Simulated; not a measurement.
# K2S: a single-point run

The task is a single-point run on K2S. The structure is shown as the input types it.

Program: an electronic-structure code. Level of theory: density functional or hybrid calculation with the settings of its input, plane waves (as first typed). These are calculated values, not measurements.

1 further run of the same task is left out (it didn't finish).

### Step 1. The system as given

The structure is cubic, space group Fm-3m (No. 225). Conventional cell: a = 7.406 Å, b = 7.406 Å, c = 7.406 Å, α = 90.00°, β = 90.00°, γ = 90.00°. Around S (site symmetry m-3m) lie 8 K at 3.21 Å. K (site symmetry -43m) has 4 S at 3.21 Å as nearest neighbours.

Structure file:

```cif
data_structure
_symmetry_space_group_name_H-M 'P 1'
_symmetry_Int_Tables_number 1
_cell_length_a 5.2365
_cell_length_b 5.2365
_cell_length_c 5.2365
_cell_angle_alpha 60.000
_cell_angle_beta 60.000
_cell_angle_gamma 60.000
_cell_volume 101.53
loop_
_atom_site_label
_atom_site_type_symbol
_atom_site_fract_x
_atom_site_fract_y
_atom_site_fract_z
_atom_site_occupancy
S1 S 0.00000 0.00000 0.00000 1
K1 K 0.25000 0.25000 0.25000 1
K2 K 0.75000 0.75000 0.75000 1
```

### Step 2. Input and run

Input file input.yaml:

```yaml
crystal:
  lattice:
    - [0.0, 3.7027568684, 3.7027568684]
    - [3.7027568684, 0.0, 3.7027568684]
    - [3.7027568684, 3.7027568684, 0.0]
  atoms:
    - { symbol: S, position: [0.0, 0.0, 0.0] }
    - { symbol: K, position: [0.25, 0.25, 0.25] }
    - { symbol: K, position: [0.75, 0.75, 0.75] }
kpoints:
  mp_grid: { grid: [1, 1, 1] }
hamiltonian:
  xc: pbe
scf:
  occupations: { method: fixed }
  n_extra_bands: 4
output:
  forces: true
  stress: true
  eigenvalues: true
```

Launch:

```sh
dft run input.yaml --threads 4 --pin off --max-ram 3686MiB --backend cpu --events-out ev --progress --plain --runs-dir out
```

Q: Will this input give a usable result? If not, why, and what should change?

The program finished normally. Convergence says nothing about whether the input makes sense.

In the input, kpoints.mp_grid.grid is [1, 1, 1]. Band dispersion is ignored when only one k-point is used.

Run again and compare: set kpoints.mp_grid.grid to [4, 4, 4].

Cost: of two timed runs behind this (inputs of 3 atoms), the shorter needed 0.55 s of wall time and the longer 0.67 s, on 4 threads of AMD EPYC 7R43 (Zen 3). Of these: PBE single point, 0.67 s. The hosts were shared with other jobs. The program was a development build.
